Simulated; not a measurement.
**Bi3P: from a trial structure to a relaxed crystal**

Method: DFT PBE, scalar-relativistic, plane waves, PAW. Cutoff 420 eV, Γ-centred k mesh, Gaussian smearing, no spin polarisation in the final step.

The start puts Bi3P on the Na3As structure type (P6_3/mmc, No. 194), with P in place of As, Bi in place of Na, at a guessed volume.

```xyz
8
Lattice="5.5127 0.0000 0.0000 -2.7563 4.7741 0.0000 0.0000 0.0000 9.6307" Properties=species:S:1:pos:R:3 pbc="T T T"
Bi    0.0000    0.0000    2.4077
Bi    0.0000    0.0000    7.2231
Bi    0.0000    3.1827    5.6176
Bi    2.7563    1.5914    0.8022
Bi    0.0000    3.1827    8.8285
Bi    2.7563    1.5914    4.0131
P     0.0000    3.1827    2.4077
P     2.7563    1.5914    7.2231
```

Cell and atoms relax at zero pressure; the relaxation can't lower the symmetry of the start. After a coarse first stage the cell is made exact in the group found at 0.06 Å.

Formation energies are uncorrected and refer to the elements' standard structures at the same level.

(1) Which crystal results?

(2) What are its volume, energy, density and gap?

Results:

(1) It keeps P6_3/mmc (No. 194). The result has the Na3As structure. Conventional cell: a = 5.152 Å, c = 10.045 Å. Bi on Wyckoff site b (2 atoms of the primitive cell) is coordinated by 3 P at 2.97 Å; around Bi on Wyckoff site f (4 atoms of the primitive cell) lie 1 P at 3.05 Å and 3 Bi at 3.16 Å; P has 5 Bi at 2.97–3.05 Å and 6 Bi at 3.57 Å.

```xyz
8
Lattice="5.1522 0.0000 0.0000 -2.5761 4.4619 0.0000 0.0000 0.0000 10.0448" Properties=species:S:1:pos:R:3 pbc="T T T"
Bi    0.0000    0.0000    2.5112
Bi    0.0000    0.0000    7.5336
Bi    0.0000    2.9746    5.5568
Bi    2.5761    1.4873    0.5344
Bi    0.0000    2.9746    9.5104
Bi    2.5761    1.4873    4.4880
P     0.0000    2.9746    2.5112
P     2.5761    1.4873    7.5336
```

(2) The volume per atom is 28.86 Å³, the density is 9.46 g/cm³ and the energy over the elements is 0.32 eV/atom. The gap on the 12×12×4 mesh is 0 eV (a metal).

The final run used a 12×12×4 mesh on its 8-atom cell and 0.10 eV smearing. For metals, differences of a few meV/atom aren't resolved. Spin–orbit coupling is left out. Symmetry constrained the relaxation, so the result can be a saddle point. The steps took about 7 core-minutes in all.